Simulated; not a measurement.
# ReP4Au3: a bulk modulus from differences

It was reached by relaxing an invented guess, and it needn't be the stable form of this composition.

Level of theory: DFT PBE, scalar-relativistic, plane waves, PAW. Plane waves to 420 eV, a 6×6×6 mesh through Γ for the 8-atom cell and 0.10 eV Gaussian smearing; no spin polarisation.

Space group P-43m (No. 215). a = 5.796 Å, b = 5.796 Å, c = 5.796 Å, α = 90.00°, β = 90.00°, γ = 90.00°
| atom | site | symmetry | x | y | z |
| --- | --- | --- | --- | --- | --- |
| Re | 1a | -43m | 0.0000 | 0.0000 | 0.0000 |
| P | 4e | .3m | 0.2332 | 0.2332 | 0.2332 |
| Au | 3d | -42.m | 0.0000 | 0.0000 | 0.5000 |

The cell was set to several volumes, with shape and atoms relaxed at each where symmetry leaves them free. Pressure is positive in compression, and energies count from the lowest row. No row has a gap on its mesh.

```csv
row,V (Å³/atom),P (GPa),ΔE (meV/atom)
1,21.417,8.23,66.7
2,22.147,?,?
3,22.877,3.48,14.8
4,23.608,1.61,3.5
5,24.338,0.00,0.0
6,25.068,-1.38,3.3
7,25.798,-2.55,12.3
8,26.771,-3.85,32.0
```

Task: Find B = −V·ΔP/ΔV from rows 4 and 6 and from rows 1 and 3, and from the two its slope B′ and its value B0 at zero pressure.

Result: Rows 4 and 6 give −(23.608 + 25.068)/2 × (-1.38 − (1.61))/(25.068 − 23.608) = 49.8 GPa at a mean pressure of 0.12 GPa. Rows 1 and 3 give −(21.417 + 22.877)/2 × (3.48 − (8.23))/(22.877 − 21.417) = 72.1 GPa at a mean pressure of 5.86 GPa. So B′ = (72.1 − 49.8)/(5.86 − (0.12)) = 3.89 and B0 = 49.8 − 3.89 × (0.12) = 49.3 GPa. A third-order Birch–Murnaghan fit to all the energies gives B0 = 49.3 GPa and B′ = 4.2.

Task: Estimate the pressure and energy of row 2.

Result: From row 5, V0 = 24.338 × (1 + (0.00)/49.3) = 24.338 Å³/atom. Murnaghan's form P = (B0/B′)·[(V0/V)^B′ − 1] gives (49.3/3.89) × [(24.338/22.147)^3.89 − 1] = 5.62 GPa; the computed pressure is 5.63 GPa, so the estimate is off by -0.01 GPa. The work of compression from row 3, with the mean of the two pressures, gives ΔE = 14.8 + (5.62 + 3.48)/2 × (22.877 − 22.147)/160.2 × 1000 = 35.5 meV/atom (1 eV/Å³ = 160.2 GPa); the computed value is 35.4 meV/atom.

Spin–orbit coupling, which can matter for Au and Re, is left out. All volumes keep the k mesh of the relaxed cell. A later test with randomly moved atoms came back to the same energy, though modes that don't fit the test's cell weren't probed.

Wall time of the runs with 8 atoms in the input, where recorded: PBE cell relaxation (2 runs), 4.6 to 23 s each; PBE relaxation (7 runs), 16 to 25 s each. They ran on one thread of AMD EPYC 9R45 (Zen 5). Launch command: `dft run input.yaml --threads 1 --pin off --max-ram 2560MiB --backend cpu --events-out ev --progress --plain --runs-dir out`. The times give a sense of scale, and aren't a controlled comparison. The hosts were shared, and the program was a development build.
